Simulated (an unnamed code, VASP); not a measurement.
**Two plane-wave programs on KBr**

```
K Br
1.0
     0.00000    3.35126    3.35126
     3.35126    0.00000    3.35126
     3.35126    3.35126    0.00000
K Br
1 1
Direct
  0.00000 0.00000 0.00000
  0.50000 0.50000 0.50000
```

The cell was built by a generator and needn't be a form met in nature.

Alike in both runs: functional PBE; k mesh 5 × 5 × 5; occupations fermi-dirac, width 0.0127 eV; non-collinear spin, spin-orbit coupling.

The unnamed code relaxed the structure, and its values are those at the end. VASP's run is a single point on that final structure, the one shown.

|  | VASP | unnamed code |
| --- | --- | --- |
| version | VASP 6.6.1 | unnamed code |
| potentials or method | VASP PAW PBE potentials, release 64 (K_sv, Br) | PAW plane waves |
| plane-wave cutoff (eV) | 520 | 420 |
| valence electrons in the cell | 16 | 16 |

```csv
,VASP,unnamed code,unnamed code less VASP
gap on the k mesh at the Fermi level (eV),4.15,4.16,+0.001
pressure (GPa),0.1,0.0,-0.03
net moment per atom (μB),0.00,0.00,0.000
```

Run times:

|  | unnamed code | VASP |
| --- | --- | --- |
| wall time | 12 s | not given |
| run on | 1 thread | 1 core |
| processor | Arm Neoverse V2 | Intel Xeon 6975P-C (Granite Rapids) |
| launch command | `dft run input.yaml --threads 1 --pin off --max-ram 2560MiB --backend cpu --events-out ev --progress --plain --runs-dir out` | `mpirun -np 1 vasp_ncl > vasp.out` |

Each time is that of a single run on a host shared with other jobs, which can slow it. The unnamed code's time covers its whole relaxation, of 4 steps. The unnamed code was a development build. These times show the scale of the cost.
